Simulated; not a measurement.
## Run, Hf4CuSi4

The input, for the program (plane waves, PAW):

```yaml
crystal:
  lattice:
    - [5.111035, 0.0, 0.0]
    - [1.328237, -3.450219, 0.0]
    - [0.0, 0.0, 18.399985]
  atoms:
    - { symbol: Hf, position: [0.497156, 0.566701, 0.388152] }
    - { symbol: Hf, position: [0.931363, 0.946248, 0.260354] }
    - { symbol: Hf, position: [0.291656, 0.219839, 0.046682] }
    - { symbol: Hf, position: [0.489747, 0.639288, 0.189261] }
    - { symbol: Cu, position: [0.908109, 0.907583, 0.127618] }
    - { symbol: Si, position: [0.04038, 0.322638, 0.382316] }
    - { symbol: Si, position: [0.278393, 0.292499, 0.29268] }
    - { symbol: Si, position: [0.733133, 0.538792, 0.048879] }
    - { symbol: Si, position: [0.130677, 0.295046, 0.182955] }
kpoints:
  mp_grid: { grid: [4, 5, 1], shift: [0.0, 0.0, 0.0] }
magnetization:
  spin_polarized: false
scf:
  occupations: { method: fermi_dirac }
  lower_state_search: "off"
  max_iter: 200
hamiltonian:
  pseudopotentials: { kind: paw }
  xc: r2scan
basis:
  ecutwfc: 500
  fft_grid_basis: typed
output:
  forces: true
  stress: true
  eigenvalues: true
  bader: true
  populations: true
  elf: true
  write_potential: true
  volumetric_format: npy
  dos:
    e_range: [-12, 8]
    de: 0.05
    projected: { site_lists: { Cu: [Cu], Hf: [Hf], Si: [Si] } }
    method: { smearing: { sigma: 0.1, scheme: gaussian } }
checkpoint:
  read: saved_state
```

The run starts from an earlier solution of this cell. 

Parts of the output:

```
Pseudopotentials: kind: paw
Pseudopotential: Hf, paw, valence charge 26, recommended cutoff 500 eV (meta_gga), Hf.paw
Pseudopotential: Cu, paw, valence charge 19, recommended cutoff 500 eV (meta_gga), Cu.paw
Pseudopotential: Si, paw, valence charge 4, recommended cutoff 500 eV (meta_gga), Si.paw
Functional definition: r2SCAN
  exchange = r2scan_x(k0 = k0, k1 = k1, a1 = a1)
  correlation = r2scan_c
Crystal: 9 atoms, lattice volume = 324.469 Å³
Basis set: ecut = 500 eV, 8247 PW (Γ), exchange–correlation on 160×108×540 points (64 copies of the dense FFT grid, shifted against one another)
Bands: 84, of which v1, the nominal top of the filled ones, is band 70 counted from 1 (69 counted from 0)
Symmetry: 1 space group operations
Space group: P1 (ITA 1), of the structure as read, at distance tolerance 6.9e-5 Å
k-points: 11 of 20 (time reversal used)
Initial density: read from a saved state, or passed on in memory by an earlier SCF of this step, an earlier step, the calling program or the single point that the run made first
Functional: x = r2scan, c = r2scan; τ floored in thin density (d = 2e-4 eV/Å³)
SCF iter   1: F=-72117.3632 eV  Δρ=1.34e-3  dr2=1.20e-1  dr2_τ=2.04e-3
SCF iter   2: F=-72117.4761 eV  Δρ=4.09e-4  dr2=2.01e-3  dr2_τ=5.16e-4
SCF iter   3: F=-72117.4770 eV  Δρ=2.43e-4  dr2=6.78e-4  dr2_τ=1.46e-5
SCF iter   4: F=-72117.4775 eV  Δρ=8.88e-5  dr2=7.84e-5  dr2_τ=5.01e-7
SCF iter   5: F=-72117.4777 eV  Δρ=5.10e-5  dr2=1.06e-5  dr2_τ=1.14e-7
SCF iter   6: F=-72117.4777 eV  Δρ=1.82e-5  dr2=1.10e-6  dr2_τ=2.50e-8
SCF iter   7: F=-72117.4777 eV  Δρ=4.07e-6  dr2=1.04e-7  dr2_τ=5.49e-9
SCF iter   8: F=-72117.4777 eV  Δρ=1.63e-6  dr2=1.45e-8  dr2_τ=6.52e-10
Free energy (F): -72117.4777 eV
Harris-Foulkes:  -72117.4777 eV  (|F-HF|=3.38e-9)
Internal energy: -72117.2849 eV  (E = F + TS)
E sigma→0 (E₀):  -72117.3813 eV
Entropy (-TS):   -0.1928 eV (-21.422 meV/atom)
Fermi energy:    6.0634 eV
--- Forces (eV/Å), atoms counted from 1 ---
  atom   1  Hf    -0.1051    -1.7439    -0.6481
  atom   2  Hf    -3.9523     0.1110     6.3161
  atom   3  Hf     1.1178     0.1962     0.2075
  atom   4  Hf     2.1012     1.0529    -1.1838
  atom   5  Cu    -0.3619    -0.5876    -2.4697
  atom   6  Si    -2.0322    -0.0225     4.1172
  atom   7  Si     5.1127     3.2701    -2.3663
  atom   8  Si    -0.5750     0.4279    -0.5424
  atom   9  Si    -1.3052    -2.7041    -3.4307
--- Stress (GPa, compression-positive) ---
        3.4760      -0.9613      -1.9406
       -0.9613       1.4890      -0.3624
       -1.9406      -0.3624       9.9085
  P = ⅓ Tr σ = 4.9578 GPa (49.578 kbar)
```

Origin: a slab in vacuum, so it need not be a known compound. Caveats: the exchange-correlation potential is rough where the density is thin; the k mesh is coarse if the cell is a metal; atoms or cell far from equilibrium; stress is the mean over slab and vacuum.

Time and hardware: the run behind this (9 atoms in its input) needed 4.4 min of wall time on 2 threads (processor not recorded). The program was a development build.
